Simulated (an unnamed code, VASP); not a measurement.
Cr: VASP beside the unnamed code

```
Cr
1.0
     2.47302    0.00000    0.00000
    -1.23651    2.14170    0.00000
     0.00000    0.00000    4.41770
Cr
2
Direct
  0.33333 0.66667 0.25000
  0.66667 0.33333 0.75000
```

Alike in both runs: task single point; functional RPBE; k mesh 16 × 16 × 8; occupations fermi-dirac, width 0.1 eV; no spin polarisation.

|  | VASP | unnamed code |
| --- | --- | --- |
| version | VASP 6.6.1 | unnamed code |
| potentials or method | VASP PAW PBE potentials, release 64 (Cr_pv) | plane waves (420 eV) with PAW, scalar-relativistic |
| plane-wave cutoff (eV) | 520 | 420 |
| valence electrons in the cell | 24 | 28 |

VASP gave:

* pressure (GPa): 9.5
* largest component of the traceless stress (GPa): 0.60

Q: What did the unnamed code give for the same quantities?

A: Pressure (GPa): 9.9; largest component of the traceless stress (GPa): 0.71.

The two sets of potentials don't hold the same shells in valence.

Caveats: the PAW data sets were made with another functional, which shifts forces and pressure a little (VASP); the run has no spin polarisation. Spin polarisation is off, so any magnetic state and its effect on volume and gap are missing.

Time and hardware:

|  | VASP | unnamed code |
| --- | --- | --- |
| wall time | not given | 1.4 s |
| run on | 1 core | 2 threads |
| processor | Intel Xeon Platinum 8375C (Ice Lake) | Arm Neoverse V2 |
| launch command | `mpirun -np 1 vasp_std > vasp.out` | not recorded |

Each run was timed once on a host shared with other jobs, which can slow it. A time includes anything else that the run computed. The unnamed code was a development build. These times show the scale of the cost.
